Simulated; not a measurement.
input.yaml

```yaml
crystal:
  lattice:
    - [0.0, 3.052110409, 3.052110409]
    - [3.052110409, 0.0, 3.052110409]
    - [3.052110409, 3.052110409, 0.0]
  atoms:
    - { symbol: Sr, position: [0.0, 0.0, 0.0] }
hamiltonian:
  xc: r2scan
  pseudopotentials:
    kind: paw
    paw:
      Sr: "pseudopotentials/Sr.paw"
basis:
  ecutwfc: 500
  fft_grid_basis: typed
kpoints:
  mp_grid: { grid: [9, 9, 9], shift: [0, 0, 0] }
magnetization:
  spin_polarized: false
scf:
  occupations: { method: cold, width: 1.0 }
  lower_state_search: "off"
output:
  stress: true
```

and its output:

```
band count auto-derived: 10 (N_el = 10.0; filled up to band 5; 9 by the electrons, moments and atoms)
Engine: dft, aarch64-unknown-linux-gnu
Pseudopotentials: kind: paw
Pseudopotential: Sr, paw, valence charge 10, recommended cutoff 500 eV (meta_gga) 
Functional definition: r2SCAN
  parameter k0 = 0.174
  parameter k1 = 0.065
  parameter a1 = 4.9479
  exchange = r2scan_x(k0 = k0, k1 = k1, a1 = a1)
  correlation = r2scan_c
Crystal: 1 atoms, lattice volume = 56.863 Å³
Basis set: ecut = 500 eV, 1459 PW (Γ), exchange–correlation on 128×128×128 points (64 copies of the dense FFT grid, shifted against one another)
Bands: 10, of which v1, the nominal top of the filled ones, is band 5 counted from 1 (4 counted from 0)
Symmetry: 48 space group operations
Space group: Fm-3m (ITA 225), of the structure as read, at distance tolerance 3.8e-5 Å
k-points: 35 of 729
Non-local potential: Sr, projectors of the file, l = 0: 3, l = 1: 2, l = 2: 2
PAW form: soft (Blöchl's): semilocal exchange-correlation on the pseudo side does not see the compensation charge
PAW frozen core: Sr, regenerated for the run's functional (the file was generated under x = pbe(κ = 0.804, μ = 0.2195149727645171), c = pbe(β = 0.06672455060314922))
PAW one-centre angular grid: Sr, 302 points (default); XC on 160 Gauss nodes
Initial density: superposition of atomic densities (neutral atoms: chi_scale 0, normalization atom), corrected by the library's trained network
Initial wavefunctions: pseudopotential atomic-orbital guess
Functional: x = r2scan, c = r2scan; τ floored in thin density (d = 2e-4 eV/Å³)
SCF iter   1: F=—  HF=-3555.148791 eV  |F-HF|=—  |Δ(HF+E_count)|=         —  Δρ=2.22e-3  dr2=2.21e-3  dr2_τ=2.26e-3  ethr=1.77e-3  ⟨swp⟩=5.7  Hψ=2741  notcnv=0
SCF iter   2: F=—  HF=-3555.172120 eV  |F-HF|=—  |Δ(HF+E_count)|=   2.33e-2  S|Δr|=    0.00e0  Δρ=1.71e-3  dr2=1.12e-3  dr2_τ=7.77e-5  ethr=2.21e-5  ⟨swp⟩=2.1  Hψ=826  notcnv=0
SCF iter   3: F=—  HF=-3555.173093 eV  |F-HF|=—  |Δ(HF+E_count)|=   9.73e-4  S|Δr|=    0.00e0  Δρ=3.42e-4  dr2=1.33e-4  dr2_τ=4.45e-5  ethr=1.12e-5  ⟨swp⟩=3.0  Hψ=558  notcnv=0
SCF iter   4: F=—  HF=-3555.173089 eV  |F-HF|=—  |Δ(HF+E_count)|=   3.20e-6  S|Δr|=    0.00e0  Δρ=3.25e-4  dr2=2.05e-5  dr2_τ=4.04e-6  ethr=1.33e-6  ⟨swp⟩=2.6  Hψ=573  notcnv=0
SCF iter   5: F=—  HF=-3555.173094 eV  |F-HF|=—  |Δ(HF+E_count)|=   4.86e-6  S|Δr|=    0.00e0  Δρ=1.64e-4  dr2=5.71e-6  dr2_τ=2.54e-6  ethr=2.05e-7  ⟨swp⟩=2.0  Hψ=545  notcnv=0
SCF iter   6: F=—  HF=-3555.173101 eV  |F-HF|=—  |Δ(HF+E_count)|=   6.73e-6  S|Δr|=    0.00e0  Δρ=4.63e-5  dr2=4.63e-7  dr2_τ=4.51e-8  ethr=5.71e-8  ⟨swp⟩=2.9  Hψ=570  notcnv=0
SCF iter   7: F=-3555.173101 eV  HF=-3555.173101 eV  |F-HF|=6.68e-9  |Δ(HF+E_count)|=   2.78e-7  S|Δr|=    0.00e0  Δρ=9.00e-6  dr2=1.75e-8  dr2_τ=1.77e-9  ethr=1.00e-9  ⟨swp⟩=5.1  Hψ=1152  notcnv=0
SCF 1 converged in 7 iterations: F = -3555.173101 eV  dr2 = 1.75e-8
SCF converged after 7 iterations
Stability not checked: this state was not tested for a lower state beside it, because cold or Methfessel-Paxton smearing, or corrected tetrahedra, fill the levels in a way that the test cannot read (fill_not_monotonic; see scf.lower_state_search)
Free energy (F): -3555.173101 eV
Harris-Foulkes:  -3555.173101 eV  (|F-HF|=6.68e-9)
Internal energy: -3555.012378 eV  (E = F + TS)
E sigma→0 (E₀):  -3555.119527 eV
Entropy (-TS):   -0.160723 eV (-160.723 meV/atom)
Fermi energy:    4.808113 eV
Step filling:    the computed levels leave a gap of 0.0164 eV = 0.0 smearing widths at the electron count; against every level under it full and every level over it empty, smearing changes F+E_penalty+E_count by -65.684 meV and its σ→0 estimate by -12.110 meV
--- Per-component energies (eV) ---
  E_band       = -145.665948
  E_kinetic    = 241.903405
  E_local      = -779.408553  (includes V_loc(G=0)·N_el)
  E_nonlocal   = 202.007080
  E_hartree    = 198.127075
  E_xc         = -161.010057
  E_vxc        = -174.087521  (∫ρ·V_xc dr)
  E_paw        = -2715.708750  (= ΣΔE_a)
  E_vpaw       = -41.673455  (= ΣTr[D̂ρ^β])
  E_aug_tail   = -0.000001  (compensation charges beyond the density's cutoff)
  E_vtau       = 9.340783  (kinetic-family band-sum trace: ∫τ·v_τ [+ j·A + Jᵃ·Aᵃ] dr)
  E_ewald      = -540.776541
  E_core_change = -0.146037  (= ΣΔE_core)
  E_smearing   = -0.160723  (= −TS)
  E_closure    = -0.000000  (closes the sum)
  Σ components = -3555.173101   (vs F -3555.173101, Δ=0.00e0)
--- Stress (GPa, compression-positive) ---
        0.095443       0.000000       0.000000
        0.000000       0.095443      -0.000000
       -0.000000      -0.000000       0.095443
  P = ⅓ Tr σ = 0.0954 GPa (0.954 kbar)
```

Launched by

```sh
dft run input.yaml --threads 2 --pin off --max-ram 5120MiB --backend cpu --events-out ev --progress --plain --runs-dir out
```

On 2 threads of Arm Neoverse V1 (shared host) this took about 2.1 s of wall time and 4 s of CPU time, with 0.42 GiB at the peak.
